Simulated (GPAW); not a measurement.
Crystal: RuN.

```
Ru N
1.0
     0.00000    2.25483    2.25483
     2.25483    0.00000    2.25483
     2.25483    2.25483    0.00000
Ru N
1 1
Cartesian
  2.2548 2.2548 2.2548
  0.0000 0.0000 0.0000
```

The cell comes from a database or a generator and needn't be the stable form of this composition.

Base run:

| Property | Result |
| --- | --- |
| Program | GPAW 26.7.0 |
| Functional | LDA |
| Potentials or basis | the program's PAW data sets (release 1.2.1) made for this functional |
| Cutoff | 800 eV |
| Basis | pw |
| k mesh | 7 × 7 × 7 |
| Occupations | gaussian, width 0.05 eV |
| Spin | collinear spin, ferromagnetic start |
| Starting moments | [1.0, 0.0] μB |
| Fixed moment | 1 μB |
| Hubbard terms | Ru d U = 7 eV |

Its results: pressure -30.3 GPa; net moment 1.00 μB per cell; site moments Ru +0.45; N +0.23 μB.

**Question.** The run is repeated on the same cell with these changes: fixed moment from 1 μB to none; hubbard terms from Ru d U = 7 eV to Ru d U = 3 eV. What comes out?

**Answer.** Pressure -44.2 GPa; net moment 1.12 μB per cell; site moments Ru +0.96; N +0.07 μB.

Caveats: the pressure on the cell as given is tens of GPa; the total moment is fixed, so each spin has its own Fermi level (some runs).

Of two timed runs behind this (LDA+U single point; inputs of 2 atoms), the shorter took 65 s of wall time and the longer 75 s, on one thread of Intel Xeon Platinum 8259CL (Skylake/Cascade Lake). The hosts were shared, so the times are rough.
